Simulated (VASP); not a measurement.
# C₂NH₅, constrained molecular dynamics: which settings are enough?

C₂NH₅, molecule in box, 8 atoms in the cell. PBE, constrained or biased molecular dynamics; PAW potentials C, N, H (PBE set). VASP 6.6.1.

Wanted: energy drift within 1 meV/atom/ps; energy fluctuation within 1 meV/atom.

Held coordinates: all bonds to hydrogen; Force field (from an earlier run): trained on the fly.

POSCAR:
```
H5C2N
   1.00000000000000
     9.0000000000000000    0.0000000000000000    0.0000000000000000
     0.0000000000000000    9.5000000000000000    0.0000000000000000
     0.0000000000000000    0.0000000000000000    8.0000000000000000
  C               N               H
     2     1     5
Direct
     0.4563505883774723    0.5693657225969690    0.4629374000195612
     0.5439228823734419    0.5164976923974306    0.6094302746631076
     0.5229985047141008    0.4046922373224697    0.6952624668385530
     0.5288808837347612    0.5822151137063961    0.3529582799441494
     0.3648095315069160    0.4977865543124895    0.4305484674809310
     0.4103413174959984    0.6744748892853026    0.4901836752334225
     0.6383730675943710    0.5832727086501021    0.6475738827944086
     0.4322788042029402    0.3497687417288304    0.6496555430258649
```

## Time step (fs)

| Time step (fs) | Energy drift (meV/atom/ps) | Energy fluctuation (meV/atom) |
|---|---|---|
| 4 | 0.0 | 0.8 |
| 3 | 0.0 | 0.4 |
| 2 | 0.0 | 0.1 |
| 1.5 | 0.0 | 0.1 |
| 1 | 0.0 | 0.0 |
| 0.5 (reference) | 0.0 | 0.0 |

Chosen: 3, the loosest value from which every tighter one stays within half of the tolerance.

## All choices together

| Input | Energy drift (meV/atom/ps) | Energy fluctuation (meV/atom) |
|---|---|---|
| no constraints at a long step (naive) | no result | no result |
| chosen settings | 0.0 | 0.4 |
| reference settings throughout | 0.0 | 0.0 |

The tolerance is met.

## The input

INCAR:
```
SYSTEM = H5C2N
PREC = Normal
ENCUT = 400
ISYM = 0
ISMEAR = 0
SIGMA = 0.05
LWAVE = .False.
LCHARG = .False.
ML_LMLFF = .True.
ML_MODE = run
NWRITE = 0
IBRION = 0
ISIF = 2
TEBEG = 300
POTIM = 3.0
RANDOM_SEED = 381381 0 0
MDALGO = 1
ANDERSEN_PROB = 0.0
SHAKETOL = 1E-6
NSW = 3330
ML_OUTBLOCK = 10
```

KPOINTS:
```
k-points
0
Gamma
  1 1 1
```

ICONST:
```
R 1 5 0
R 1 6 0
R 1 4 0
R 2 7 0
R 3 8 0
```

Commands:
```
cat potpaw_PBE.64/C/POTCAR potpaw_PBE.64/N/POTCAR potpaw_PBE.64/H/POTCAR > POTCAR
cp ../ML_FF ML_FF
cp ../POSCAR.min POSCAR
mpirun -np 4 vasp_gam > vasp.out
```

Limits: ML_FF is the force field of an earlier training run on this subject; POSCAR.min is its relaxed minimum; no thermostat acts, so the chosen run averages 175 K and not 300 K; forces come from a force field fitted to DFT on this subject alone.

The chosen input took VASP 6.6.1 21 s on 4 cores (Intel Xeon Platinum 8488C (Sapphire Rapids)), a shared host.
